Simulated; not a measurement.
**Two states of CaS**

```yaml
crystal:
  lattice:
    - [3.93759, 0.00000, 0.00000]
    - [2.05534, 3.54560, 0.00000]
    - [0.00000, 0.00000, 26.28543]
  atoms:
    - { symbol: Ca, position: [0.13284, 0.03646, 0.02923] }
    - { symbol: Ca, position: [0.52920, 0.31518, 0.15674] }
    - { symbol: Ca, position: [0.75330, 0.74606, 0.27940] }
    - { symbol: Ca, position: [0.18311, 0.08848, 0.40654] }
    - { symbol: Ca, position: [0.66732, 0.31953, 0.53385] }
    - { symbol: S, position: [0.79086, 0.79396, 0.10197] }
    - { symbol: S, position: [0.18766, 0.02282, 0.22333] }
    - { symbol: S, position: [0.46770, 0.42346, 0.34021] }
    - { symbol: S, position: [0.86153, 0.67379, 0.46380] }
    - { symbol: S, position: [0.16694, 0.11537, 0.58383] }
```

Level: r2SCAN; 500 eV; 5×5×1 (shifted by 0.5, 0, 0 steps) mesh; fermi-dirac occupations (width 0.1 eV); the program, fixed geometry.

State A: no moments (collinear spin). State B: S10 up (collinear spin).

Question: Which state is lower, and how do they differ?

Answer: State B is lower by 21.7 meV an atom at zero smearing; in free energy at this smearing B lies -15.4 meV an atom from A.

```json
{"state": "A", "free energy (meV/atom)": "15.4", "largest moment in a small sphere (μB)": "0.00", "net moment (μB/cell)": "0.00", "gap on mesh (eV)": "metal", "pressure (GPa)": "3.7", "largest force (eV/Å)": "6.36"}
{"state": "B", "free energy (meV/atom)": "0.0", "largest moment in a small sphere (μB)": "0.41", "net moment (μB/cell)": "0.90", "gap on mesh (eV)": "metal", "pressure (GPa)": "3.5", "largest force (eV/Å)": "5.98"}
```

Origin: a slab in vacuum, so it need not be a known compound. Caveats: the exchange-correlation potential is rough where the density is thin; the k mesh is coarse if the cell is a metal; atoms or cell far from equilibrium; stress is the mean over slab and vacuum; the input typed no starting moments.

Cost: of two timed runs behind this (inputs of 10 atoms), the shorter took 53 s of wall time and the longer 4.2 min, on 2 threads of AMD EPYC 7R43 (Zen 3). Launch command: `dft run input.yaml --threads 2 --pin off --max-ram 5120MiB --backend cpu --events-out ev --progress --plain --runs-dir out`. The hosts were shared with other jobs. The program was a development build.
